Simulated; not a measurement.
All numbers below come from an electronic-structure code, DFT PBE, scalar-relativistic, plane waves, PAW. Cutoff 420 eV, Γ-centred meshes of about 0.25 Å⁻¹ or finer for metals and 0.3 Å⁻¹ for insulators (2π included), Gaussian smearing. No spin polarisation.

A search over trial structures of Hf3H4 gave this relaxed cell.

```yaml
crystal:
  lattice:
    - [-1.63800, 2.35575, 4.99795]
    - [1.63800, -2.35575, 4.99795]
    - [1.63800, 2.35575, -4.99795]
  atoms:
    - { symbol: Hf, position: [0.34420, 0.84420, 0.50000] }
    - { symbol: Hf, position: [0.65580, 0.15580, 0.50000] }
    - { symbol: Hf, position: [0.00000, 0.50000, 0.50000] }
    - { symbol: H, position: [0.07791, 0.33236, 0.74556] }
    - { symbol: H, position: [0.92209, 0.66764, 0.25444] }
    - { symbol: H, position: [0.58680, 0.33236, 0.25444] }
    - { symbol: H, position: [0.41320, 0.66764, 0.74556] }
```

Task: Does it survive phonon and random-displacement tests?

Result: As far as tested, yes. The phonons at Γ show no imaginary mode. (Phonon run: 12×12×12 k mesh, Gaussian smearing of 0.10 eV.) After random moves of the atoms it relaxes back. Other q points weren't tested. The optical modes at Γ run from 65 to 1323 cm⁻¹. Around Hf on a site of symmetry mm2 lie 6 H at 2.03–2.11 Å and 7 Hf at 3.11–3.28 Å; around Hf on a site of symmetry mmm lie 4 H at 2.04 Å; H has 4 Hf at 2.03–2.11 Å and 4 H at 2.31–2.40 Å.

Spin–orbit coupling, which can matter for Hf, is left out. Phonons of metals hang on the k mesh and the smearing.

Wall-clock times, where recorded: PBE cell relaxation (7 atoms), 7.8 min on one thread; PBE phonon run, 24 min on 3 threads. They ran on Arm Neoverse V1. Launch command of the longer: `dft run input.yaml --threads 3 --pin off --max-ram 7680MiB --backend cpu --events-out ev --progress --plain --runs-dir out`. This isn't a like-for-like benchmark. The hosts were shared, and the program was a development build.
